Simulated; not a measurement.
# Thickness series of a ZrC/BP/Hf junction, part 2 of 3

Wanted: T(E), the conductance and its decay constant for ZrC/BP/Hf. The lower electrode is ZrC rock salt(111), the upper one Hf hcp(0001); the barrier is BP zinc blende(111) (whole bilayers). In the first transport cell, after relaxation, the nearest pair of electrode and barrier is Zr–P at 3.03 Å, at a slant, at the lower face and Hf–B at 2.56 Å, at a slant, at the upper one. All share a net of side 3.33 Å, which strains the lower electrode by +0.0 %, the upper one by +4.1 % and the barrier by +3.5 %, against typed lattice constants near PBE's. The first steps treat the bulk electrodes alone.

PBE DFT, plane waves, PAW files (the session's first sound run).

So far, transmission at the Fermi level (a spin, zone mean): step 5 (T(E) of the junction) 4.1e-4. Also channels of the lower lead: step 5 0.333.

### 6. Conductance on a fine mesh, atomic planes in the barrier 4, gap between the electrodes 7.26 Å

System of this step: ZrC/BP/Hf. The cell holds 30 atoms: 8 Zr, 7 C, 2 P, 2 B and 11 Hf. Its edges and angles: a = 3.330 Å, b = 3.330 Å, c = 64.626 Å, α = 90.0°, β = 90.0°, γ = 120.0°. Regions: left electrode, 15 atoms (8 Zr and 7 C); barrier, 4 atoms (2 P and 2 B); right electrode, 11 atoms (11 Hf). Vacuum lies along c.

The conductance needs T(E) within ten thermal energies of the Fermi level, on steps under 1.5 kT, and a finer mesh (30×30), since the current can rest on few wavevectors.

Contents of input.yaml:

```yaml
crystal:
  lattice:
    - [3.33, 0.0, 0.0]
    - [-1.665, 2.8838645946, 0.0]
    - [0.0, 0.0, 64.6264258265]
  atoms:
    - { symbol: Zr, position: [0.33333333, 0.66666667, 0.1083148249] }
    - { symbol: C, position: [0.66666667, 0.33333333, 0.129348291] }
    - { symbol: Zr, position: [0.0, 0.0, 0.150381757] }
    - { symbol: C, position: [0.33333333, 0.66666667, 0.171415223] }
    - { symbol: Zr, position: [0.66666667, 0.33333333, 0.1924486891] }
    - { symbol: C, position: [0.0, 0.0, 0.2134821551] }
    - { symbol: Zr, position: [0.33333333, 0.66666667, 0.2345156212] }
    - { symbol: C, position: [0.66666667, 0.33333333, 0.2555490872] }
[... 18 atom lines left out ...]
    - { symbol: Hf, position: [0.0, 0.0, 0.7770246455] }
    - { symbol: Hf, position: [0.33333333, 0.66666667, 0.815244822] }
    - { symbol: Hf, position: [0.0, 0.0, 0.8534649985] }
    - { symbol: Hf, position: [0.33333333, 0.66666667, 0.8916851751] }
kpoints:
  mp_grid: { grid: [12, 12, 1] }
scf:
  occupations: { method: fermi_dirac, width: 0.1 }
  max_iter: 150
hamiltonian:
  xc: pbe
output:
  transmission:
    kmesh: [30, 30]
    e_range: [-0.26, 0.27]
    de: 0.0375
    leads: [[6, 8], [24, 26]]
```

On the command line:

```sh
$ dft run input.yaml --threads 4 --pin off --max-ram 10240MiB --backend cpu --events-out ev --progress --plain --runs-dir out
```

It took 5 min on 4 threads of Arm Neoverse V1, shared host; peak memory 4.5 GiB.

This step gave:

One spin. Transmission, zone mean against energy, zero at the Fermi level:

```tsv
energy (eV)	transmission, zone mean
-0.260	5.3e-4
-0.223	5.2e-4
-0.185	4.2e-4
-0.147	4.7e-4
-0.110	5.4e-4
-0.072	5.4e-4
-0.035	4.5e-4
0.003	4.9e-4
0.040	6.3e-4
0.077	6.4e-4
0.115	6.1e-4
0.152	8.6e-4
0.190	8.3e-4
0.228	8.3e-4
0.265	7.8e-4
```

One spin. Table of open channels, zone mean by energy, zero at the Fermi level:

```tsv
energy (eV)	lower lead	upper lead
-0.260	0.4	0.551
-0.223	0.353	0.564
-0.185	0.347	0.591
-0.147	0.32	0.618
-0.110	0.327	0.611
-0.072	0.32	0.604
-0.035	0.293	0.618
0.003	0.273	0.618
0.040	0.293	0.658
0.077	0.3	0.698
0.115	0.34	0.724
0.152	0.353	0.738
0.190	0.367	0.791
0.228	0.393	0.813
0.265	0.387	0.867
```

Transmission over k1 and k2. At 0.0025 eV from the Fermi level.

Ten even steps from '_' (0.00 × 1e-2) to '@' (2.63 × 1e-2), each cell a mean:
```
____________________________________________________________
____________________________________________________________
____________________________________________________________
____________________________________________________________
____________________________________________________________
____________________________________________________________
____________________________________________________________
____________________________________________________________
________________________::##++--..__________________________
________________________##++__++----________________________
________________________::%%______@@..______________________
__________________________++..::__::##______________________
____________________________--++--%%==______________________
________________________________....________________________
____________________________________________________________
____________________________________________________________
____________________________________________________________
____________________________________________________________
____________________________________________________________
____________________________________________________________
____________________________________________________________
____________________________________________________________
```
Columns: k1 (b1) from -0.5 to 0.467; rows upwards: k2 (b2) from -0.5 to 0.467.

G = 4.2e11 S/m² (1/G = 2.39 Ω µm²). The largest error estimate is 90 %, from the leads' potential steps. In the worse lead the potential repeats within 27 meV, which the program flags as too much for a lead, so G carries that doubt. By hand, Landauer's formula with T at one energy: G = (e²/h) ΣT / A = 3.874e-5 S × 9.8e-4 / 9.603 Å² = 3.9e11 S/m², with T summed over both spins. The printed value averages T over the Fermi window and is 1.1 times this.

### 7. Conductance, 32 atoms

System of this step: ZrC/BP/Hf. The cell holds 32 atoms: 8 Zr, 7 C, 3 P, 3 B and 11 Hf. Cell: a = 3.330 Å, b = 3.330 Å, c = 67.229 Å, α = 90.0°, β = 90.0°, γ = 120.0°. Regions: left electrode, 15 atoms (8 Zr and 7 C); barrier, 6 atoms (3 P and 3 B); right electrode, 11 atoms (11 Hf). Vacuum lies along c.

Barrier layers are added or taken out in the middle, and the relaxed faces stay.

Contents of input.yaml:

```yaml
crystal:
  lattice:
    - [3.33, 0.0, 0.0]
    - [-1.665, 2.8838645946, 0.0]
    - [0.0, 0.0, 67.2292659335]
  atoms:
    - { symbol: Zr, position: [0.33333333, 0.66666667, 0.1041213213] }
    - { symbol: C, position: [0.66666667, 0.33333333, 0.1243404582] }
    - { symbol: Zr, position: [0.0, 0.0, 0.1445595951] }
    - { symbol: C, position: [0.33333333, 0.66666667, 0.1647787321] }
    - { symbol: Zr, position: [0.66666667, 0.33333333, 0.184997869] }
    - { symbol: C, position: [0.0, 0.0, 0.2052170059] }
    - { symbol: Zr, position: [0.33333333, 0.66666667, 0.2254361428] }
    - { symbol: C, position: [0.66666667, 0.33333333, 0.2456552797] }
[... 20 atom lines left out ...]
    - { symbol: Hf, position: [0.33333333, 0.66666667, 0.7856573323] }
    - { symbol: Hf, position: [0.66666667, 0.33333333, 0.8223977811] }
    - { symbol: Hf, position: [0.33333333, 0.66666667, 0.8591382299] }
    - { symbol: Hf, position: [0.66666667, 0.33333333, 0.8958786787] }
kpoints:
  mp_grid: { grid: [12, 12, 1] }
scf:
  occupations: { method: fermi_dirac, width: 0.1 }
  max_iter: 150
hamiltonian:
  xc: pbe
output:
  transmission:
    kmesh: [30, 30]
    e_range: [-0.26, 0.27]
    de: 0.0375
    leads: [[6, 8], [26, 28]]
```

It took 5.4 min on 4 threads; peak memory 4.7 GiB; 20 min of CPU time.

Numbers from this step:

| Property | Result |
| --- | --- |
| free energy | -210908.6041 eV |
| Fermi energy | 12.69 eV |
| transmission at the Fermi level (a spin, zone mean) | 1.82e-4 |
| potential step in the lower lead | 8 meV |
| ballistic conductance of the lower lead | 2.34e14 S/m² |
| potential step in the upper lead | 3.2 meV |
| junction conductance | 1.54e11 S/m² |
| error estimates by source, in the log's order | 0.7, 3.7, 57.6, 15.6, 20.6 % |
| resistance-area product beyond the leads | 6.487 Ω um² |

One spin. Transmission, zone mean against energy, zero at the Fermi level:

```tsv
energy (eV)	transmission, zone mean
-0.260	1.6e-4
-0.223	1.6e-4
-0.185	1.4e-4
-0.147	1.8e-4
-0.110	1.9e-4
-0.072	1.8e-4
-0.035	1.6e-4
0.003	1.8e-4
0.040	2.3e-4
0.077	2.3e-4
0.115	2.2e-4
0.152	3.3e-4
0.190	3.3e-4
0.228	3.3e-4
0.265	3.1e-4
```

One spin. Table of open channels, zone mean by energy, zero at the Fermi level:

```tsv
energy (eV)	lower lead	upper lead
-0.260	0.4	0.551
-0.223	0.353	0.564
-0.185	0.347	0.591
-0.147	0.32	0.618
-0.110	0.327	0.611
-0.072	0.32	0.604
-0.035	0.293	0.618
0.003	0.273	0.618
0.040	0.28	0.658
0.077	0.3	0.698
0.115	0.34	0.724
0.152	0.353	0.738
0.190	0.367	0.791
0.228	0.407	0.813
0.265	0.387	0.867
```

Transmission over k1 and k2. At 0.0025 eV from the Fermi level.

Ten even steps from '_' (0.00 × 1e-2) to '@' (1.03 × 1e-2), each cell a mean:
```
____________________________________________________________
____________________________________________________________
____________________________________________________________
____________________________________________________________
____________________________________________________________
____________________________________________________________
____________________________________________________________
____________________________________________________________
________________________..##++::..__________________________
________________________##++__++----________________________
________________________::%%______@@________________________
__________________________++..::__::##______________________
____________________________--++--%%--______________________
________________________________....________________________
____________________________________________________________
____________________________________________________________
____________________________________________________________
____________________________________________________________
____________________________________________________________
____________________________________________________________
____________________________________________________________
____________________________________________________________
```
Columns: k1 (b1) from -0.5 to 0.467; rows upwards: k2 (b2) from -0.5 to 0.467.

G = 1.5e11 S/m² (1/G = 6.49 Ω µm²), 0.37 times the step before of this kind. The largest error estimate is 58 %, from the mesh across the current. In the worse lead the potential repeats within 8 meV, which the program lets pass, though it still puts 16 % of error on the junction's conductance through them.

### 8. Conductance, atomic planes in the barrier 8, gap between the electrodes 12.46 Å

System of this step: ZrC/BP/Hf. The cell holds 34 atoms: 8 Zr, 7 C, 4 P, 4 B and 11 Hf. Cell: a = 3.330 Å, b = 3.330 Å, c = 69.832 Å, α = 90.0°, β = 90.0°, γ = 120.0°. Regions: left electrode, 15 atoms (8 Zr and 7 C); barrier, 8 atoms (4 P and 4 B); right electrode, 11 atoms (11 Hf). Vacuum lies along c.

Contents of input.yaml:

```yaml
crystal:
  lattice:
    - [3.33, 0.0, 0.0]
    - [-1.665, 2.8838645946, 0.0]
    - [0.0, 0.0, 69.8321060404]
  atoms:
    - { symbol: Zr, position: [0.33333333, 0.66666667, 0.1002404252] }
    - { symbol: C, position: [0.66666667, 0.33333333, 0.1197059377] }
    - { symbol: Zr, position: [0.0, 0.0, 0.1391714502] }
    - { symbol: C, position: [0.33333333, 0.66666667, 0.1586369627] }
    - { symbol: Zr, position: [0.66666667, 0.33333333, 0.1781024751] }
    - { symbol: C, position: [0.0, 0.0, 0.1975679876] }
    - { symbol: Zr, position: [0.33333333, 0.66666667, 0.2170335001] }
    - { symbol: C, position: [0.66666667, 0.33333333, 0.2364990126] }
[... 22 atom lines left out ...]
    - { symbol: Hf, position: [0.66666667, 0.33333333, 0.7936464898] }
    - { symbol: Hf, position: [0.0, 0.0, 0.8290175181] }
    - { symbol: Hf, position: [0.66666667, 0.33333333, 0.8643885465] }
    - { symbol: Hf, position: [0.0, 0.0, 0.8997595748] }
kpoints:
  mp_grid: { grid: [12, 12, 1] }
scf:
  occupations: { method: fermi_dirac, width: 0.1 }
  max_iter: 150
hamiltonian:
  xc: pbe
output:
  transmission:
    kmesh: [30, 30]
    e_range: [-0.26, 0.27]
    de: 0.0375
    leads: [[6, 8], [28, 30]]
```

The job ended after 5.6 min (4 threads; peak memory 4.9 GiB).

One spin. The transmission, zone mean by energy, zero at the Fermi level:

```tsv
energy (eV)	transmission, zone mean
-0.260	4.8e-5
-0.223	5.2e-5
-0.185	4.9e-5
-0.147	6.5e-5
-0.110	6.6e-5
-0.072	6.2e-5
-0.035	5.6e-5
0.003	6.3e-5
0.040	8.2e-5
0.077	8.0e-5
0.115	7.3e-5
0.152	1.2e-4
0.190	1.2e-4
0.228	1.2e-4
0.265	1.1e-4
```

G = 5.3e10 S/m² (1/G = 18.8 Ω µm²), 0.34 times the step before of this kind. The largest error estimate is 57 %, from the mesh across the current. In the worse lead the potential repeats within 27 meV, which the program flags as too much for a lead, so G carries that doubt.

### 9. Conductance, atomic planes in the barrier 10, gap between the electrodes 15.06 Å

System of this step: ZrC/BP/Hf. The cell holds 36 atoms: 8 Zr, 7 C, 5 P, 5 B and 11 Hf. Its edges and angles: a = 3.330 Å, b = 3.330 Å, c = 72.435 Å, α = 90.0°, β = 90.0°, γ = 120.0°. Regions: left electrode, 15 atoms (8 Zr and 7 C); barrier, 10 atoms (5 P and 5 B); right electrode, 11 atoms (11 Hf). Vacuum lies along c.

Contents of input.yaml:

```yaml
crystal:
  lattice:
    - [3.33, 0.0, 0.0]
    - [-1.665, 2.8838645946, 0.0]
    - [0.0, 0.0, 72.4349461474]
  atoms:
    - { symbol: Zr, position: [0.33333333, 0.66666667, 0.0966384373] }
    - { symbol: C, position: [0.66666667, 0.33333333, 0.1154044861] }
    - { symbol: Zr, position: [0.0, 0.0, 0.1341705348] }
    - { symbol: C, position: [0.33333333, 0.66666667, 0.1529365836] }
    - { symbol: Zr, position: [0.66666667, 0.33333333, 0.1717026324] }
    - { symbol: C, position: [0.0, 0.0, 0.1904686812] }
    - { symbol: Zr, position: [0.33333333, 0.66666667, 0.2092347299] }
    - { symbol: C, position: [0.66666667, 0.33333333, 0.2280007787] }
[... 24 atom lines left out ...]
    - { symbol: Hf, position: [0.0, 0.0, 0.8010614907] }
    - { symbol: Hf, position: [0.33333333, 0.66666667, 0.8351615147] }
    - { symbol: Hf, position: [0.0, 0.0, 0.8692615387] }
    - { symbol: Hf, position: [0.33333333, 0.66666667, 0.9033615627] }
kpoints:
  mp_grid: { grid: [12, 12, 1] }
scf:
  occupations: { method: fermi_dirac, width: 0.1 }
  max_iter: 150
hamiltonian:
  xc: pbe
output:
  transmission:
    kmesh: [30, 30]
    e_range: [-0.26, 0.27]
    de: 0.0375
    leads: [[6, 8], [30, 32]]
```

Wall time 6.9 min (4 threads); peak memory 5.1 GiB.

One spin. The transmission, zone mean by energy, zero at the Fermi level:

```tsv
energy (eV)	transmission, zone mean
-0.260	1.8e-5
-0.223	2.0e-5
-0.185	1.9e-5
-0.147	2.7e-5
-0.110	2.7e-5
-0.072	2.4e-5
-0.035	2.1e-5
0.003	2.4e-5
0.040	3.1e-5
0.077	3.0e-5
0.115	2.7e-5
0.152	4.4e-5
0.190	4.4e-5
0.228	4.6e-5
0.265	4.1e-5
```

G = 2.0e10 S/m² (1/G = 49.3 Ω µm²), 0.38 times the step before of this kind. Apart from band edges and resonances, the largest error estimate is 56 %, from the mesh across the current. For edges and narrow resonances that could lie between the energies solved the program puts 365 %, while dropping every other energy moves G by 1.2 %. In the worse lead the potential repeats within 8.2 meV, which the program lets pass, though it still puts 17 % of error on the junction's conductance through them.

### 10. Conductance on a fine mesh, atomic planes in the barrier 12, gap between the electrodes 17.67 Å

System of this step: ZrC/BP/Hf. The cell holds 38 atoms: 8 Zr, 7 C, 6 P, 6 B and 11 Hf. Its edges and angles: a = 3.330 Å, b = 3.330 Å, c = 75.038 Å, α = 90.0°, β = 90.0°, γ = 120.0°. Regions: left electrode, 15 atoms (8 Zr and 7 C); barrier, 12 atoms (6 P and 6 B); right electrode, 11 atoms (11 Hf). Vacuum lies along c.

Contents of input.yaml:

```yaml
crystal:
  lattice:
    - [3.33, 0.0, 0.0]
    - [-1.665, 2.8838645946, 0.0]
    - [0.0, 0.0, 75.0377862543]
  atoms:
    - { symbol: Zr, position: [0.33333333, 0.66666667, 0.0932863341] }
    - { symbol: C, position: [0.66666667, 0.33333333, 0.1114014439] }
    - { symbol: Zr, position: [0.0, 0.0, 0.1295165536] }
    - { symbol: C, position: [0.33333333, 0.66666667, 0.1476316633] }
    - { symbol: Zr, position: [0.66666667, 0.33333333, 0.1657467731] }
    - { symbol: C, position: [0.0, 0.0, 0.1838618828] }
    - { symbol: Zr, position: [0.33333333, 0.66666667, 0.2019769926] }
    - { symbol: C, position: [0.66666667, 0.33333333, 0.2200921023] }
[... 26 atom lines left out ...]
    - { symbol: Hf, position: [0.33333333, 0.66666667, 0.8079620825] }
    - { symbol: Hf, position: [0.66666667, 0.33333333, 0.840879277] }
    - { symbol: Hf, position: [0.33333333, 0.66666667, 0.8737964714] }
    - { symbol: Hf, position: [0.66666667, 0.33333333, 0.9067136659] }
kpoints:
  mp_grid: { grid: [12, 12, 1] }
scf:
  occupations: { method: fermi_dirac, width: 0.1 }
  max_iter: 150
hamiltonian:
  xc: pbe
output:
  transmission:
    kmesh: [30, 30]
    e_range: [-0.26, 0.27]
    de: 0.0375
    leads: [[6, 8], [32, 34]]
```

Run time: 7 min. Hardware: 4 threads; peak memory 5.4 GiB; 27 min of CPU time.

G = 8.0e9 S/m² (1/G = 126 Ω µm²), 0.39 times the step before of this kind. The largest error estimate is 56 %, from the mesh across the current. In the worse lead the potential repeats within 27 meV, which the program flags as too much for a lead, so G carries that doubt.

### 11. The series together

Times are for 4 threads of Arm Neoverse V1, shared host. Results by setting:

```tsv
no.	gap between the electrodes (Å)	junction conductance (S/m²)	resistance-area product beyond the leads (Ω um²)	time	memory (GiB)
1	7.26	4.18e11	2.390	5 min	4.5
2	9.86	1.54e11	6.487	5.4 min	4.7
3	12.46	5.32e10	18.81	5.6 min	4.9
4	15.06	2.03e10	49.25	6.9 min	5.1
5	17.67	7.97e9	125.5	7 min	5.4
```

The runs together. The transmission, zone mean by energy, zero at the Fermi level:

```tsv
energy (eV)	7.26	9.86	12.46	15.06	17.67
-0.260	5.3e-4	1.6e-4	4.8e-5	1.8e-5	6.9e-6
-0.223	5.2e-4	1.6e-4	5.2e-5	2.0e-5	7.8e-6
-0.185	4.2e-4	1.4e-4	4.9e-5	1.9e-5	7.8e-6
-0.147	4.7e-4	1.8e-4	6.5e-5	2.7e-5	1.1e-5
-0.110	5.4e-4	1.9e-4	6.6e-5	2.7e-5	1.1e-5
-0.072	5.4e-4	1.8e-4	6.2e-5	2.4e-5	9.3e-6
-0.035	4.5e-4	1.6e-4	5.6e-5	2.1e-5	8.4e-6
0.003	4.9e-4	1.8e-4	6.3e-5	2.4e-5	9.6e-6
0.040	6.3e-4	2.3e-4	8.2e-5	3.1e-5	1.2e-5
0.077	6.4e-4	2.3e-4	8.0e-5	3.0e-5	1.2e-5
0.115	6.1e-4	2.2e-4	7.3e-5	2.7e-5	9.9e-6
0.152	8.6e-4	3.3e-4	1.2e-4	4.4e-5	1.7e-5
0.190	8.3e-4	3.3e-4	1.2e-4	4.4e-5	1.7e-5
0.228	8.3e-4	3.3e-4	1.2e-4	4.6e-5	1.7e-5
0.265	7.8e-4	3.1e-4	1.1e-4	4.1e-5	1.6e-5
```

(Continued in part 3 of 3.)

[Logs are printed without paths, hosts, clocks, repeated set-up lines and the standing remarks that a program may print on its own settings, such as how far it seeks lower states.]

[Hosts, paths, dates, database ids (printed as entryN), source tags and the programs' standing remarks are cut or masked in the printed files.]
